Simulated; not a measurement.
# ThIn₃ in the AuCu3-type structure

Level of theory: DFT, r²SCAN, scalar-relativistic, no spin polarisation; plane waves to 500 eV with PAW datasets, Γ-centred 8×8×8 mesh, 0.05 eV Gaussian smearing. The datasets are the program's generated set soft_2.

Space group Pm-3m (No. 221). a = 4.867 Å, b = 4.867 Å, c = 4.867 Å, α = 90.00°, β = 90.00°, γ = 90.00°
```csv
atom,site,symmetry,x,y,z
Th,1a,m-3m,0.0000,0.0000,0.0000
In,3c,4/mm.m,0.0000,0.5000,0.5000
```

The start was a prototype's sites filled with these elements; the Crystallography Open Database holds the compound in this structure.

The pressure at this geometry is -5.1 GPa.

Which orbitals carry the states at the Fermi level, and how many states are there?

Within 0.1 eV of it: In 5p 40 %, Th 6d 25 %, Th 5f 20 % (shares among the projected shells). The density of states at the Fermi level is about 2.7 states/eV per cell, averaged over 0.3 eV.

Density of states (tetrahedra, averaged over 0.5 eV; states/eV per cell of 4 atoms; energy in eV from the Fermi level; projections on Löwdin-orthogonalised atomic orbitals, summed over sites):

| E | total | Th 5f | In 5p | Th 6d | In 5s | Th 7s |
| --- | --- | --- | --- | --- | --- | --- |
| -6.60 | 1.1 | 0.0 | 0.4 | 0.1 | 0.5 | 0.0 |
| -6.10 | 0.9 | 0.0 | 0.3 | 0.1 | 0.4 | 0.0 |
| -5.60 | 1.2 | 0.0 | 0.4 | 0.1 | 0.6 | 0.1 |
| -5.10 | 2.4 | 0.0 | 0.6 | 0.4 | 1.3 | 0.0 |
| -4.60 | 1.6 | 0.0 | 0.4 | 0.3 | 0.8 | 0.0 |
| -4.10 | 1.1 | 0.0 | 0.3 | 0.2 | 0.6 | 0.0 |
| -3.60 | 0.9 | 0.0 | 0.2 | 0.2 | 0.4 | 0.0 |
| -3.10 | 0.7 | 0.0 | 0.3 | 0.2 | 0.2 | 0.0 |
| -2.60 | 1.5 | 0.0 | 0.9 | 0.3 | 0.1 | 0.1 |
| -2.10 | 1.6 | 0.0 | 1.0 | 0.3 | 0.1 | 0.1 |
| -1.60 | 4.4 | 0.1 | 2.6 | 1.5 | 0.1 | 0.0 |
| -1.10 | 2.5 | 0.1 | 1.2 | 1.0 | 0.1 | 0.0 |
| -0.60 | 2.2 | 0.2 | 0.9 | 0.7 | 0.3 | 0.0 |
| -0.10 | 2.1 | 0.4 | 0.9 | 0.5 | 0.3 | 0.0 |
| 0.40 | 2.6 | 0.8 | 1.0 | 0.5 | 0.2 | 0.0 |
| 0.90 | 3.9 | 2.0 | 1.0 | 0.6 | 0.2 | 0.0 |
| 1.40 | 4.9 | 3.5 | 0.6 | 0.5 | 0.1 | 0.0 |
| 1.90 | 16.0 | 13.5 | 0.5 | 1.8 | 0.1 | 0.1 |
| 2.40 | 6.5 | 3.3 | 0.8 | 1.7 | 0.3 | 0.4 |
| 2.90 | 5.4 | 1.9 | 0.8 | 1.8 | 0.6 | 0.1 |
| 3.40 | 4.3 | 0.8 | 1.0 | 1.4 | 0.8 | 0.1 |
| 3.90 | 2.8 | 0.3 | 0.9 | 0.8 | 0.6 | 0.1 |

With 51 valence electrons in the calculation's cell and no magnetic order, the bands, two electrons each, can't all be full or empty: band theory demands a metal. (Only strong correlation, outside this picture, could make a Mott insulator of it.)

Spin–orbit coupling, which matters for such heavy elements, is left out.

Timing: the r2SCAN single point behind this (4 atoms in its input) needed 25 s of wall time on 4 threads of Arm Neoverse V1, with a peak memory of 0.81 GiB. Command: `dft run input.yaml --threads 4 --pin off --max-ram 8192MiB --backend cpu --events-out ev --progress --plain --runs-dir out`. The host was shared with other jobs. The program was a development build.
